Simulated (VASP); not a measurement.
**TaTe: relaxation of cell and atoms with PBE**

The system is TaTe.

```
CELL_PARAMETERS angstrom
0.00000 2.84368 2.84368
2.84368 0.00000 2.84368
2.84368 2.84368 0.00000
ATOMIC_POSITIONS crystal
Ta 0.00000 0.00000 0.00000
Te 0.50000 0.50000 0.50000
```

The cell comes from a database or a generator and needn't be the stable form of this composition.

```json
{
 "Program": "VASP 6.6.1",
 "Task": "relaxation of cell and atoms",
 "Functional": "PBE",
 "Potentials or basis": "VASP PAW PBE potentials, release 64 (Ta_pv, Te)",
 "Cutoff": "600 eV",
 "k mesh": "12 × 12 × 12",
 "Occupations": "gaussian, width 0.1 eV",
 "Spin": "no spin polarisation",
 "Dipole correction": "no",
 "Further INCAR settings": "ALGO = Fast; EDIFF = 1e-06; IBRION = 2; EDIFFG = -0.005; NSW = 100; ISIF = 3"
}
```

* Relaxed volume: 23.15 Å³/atom
* Relaxed cell: a = 4.030 Å, b = 4.030 Å, c = 4.030 Å, α = 60.00°, β = 60.00°, γ = 60.00°
* Space group after relaxing (to 0.05 Å): Fm-3m (No. 225)
* Energy gained by relaxing: 0.3 meV/atom
* Ionic steps: 3
* Pressure after relaxing: 0.0 GPa

The path:
| step | energy change (eV) | largest force (eV/Å) | pressure (GPa) | volume (Å³) |
| --- | --- | --- | --- | --- |
| 1 | 0.0000 | 0.0000 | 0.70 | 45.99 |
| 2 | 0.0003 | 0.0000 | -0.79 | 46.66 |
| 3 | -0.0007 | 0.0000 | 0.00 | 46.29 |

Final structure:
```
Ta Te
1.0
     0.00000    2.84983    2.84983
     2.84983    0.00000    2.84983
     2.84983    2.84983    0.00000
Ta Te
1 1
Direct
  0.00000 0.00000 0.00000
  0.50000 0.50000 0.50000
```

Levels at points of the mesh, in eV from the Fermi level:
```tsv
k point	band 6	band 7	band 8	band 9	band 10	band 11	band 12
(0.00, 0.00, 0.00)	-1.77	-1.77	-1.44	-1.44	-1.44	-0.99	-0.99
(0.50, 0.00, 0.00)	-4.80	-4.80	0.38	0.38	0.50	1.91	4.55
(0.50, 0.50, 0.00)	-3.55	-3.55	-2.99	-0.45	-0.13	1.09	1.09
```

Run time: 74 s on 1 thread of Intel(R) Xeon(R) Platinum 8488C (Sapphire Rapids), with other jobs on the host, peak memory 0.23 GiB.

Caveat: the bands computed are all filled at some k points, so no gap is given. The run has no spin-orbit coupling, so splittings on Ta, Te are missing.
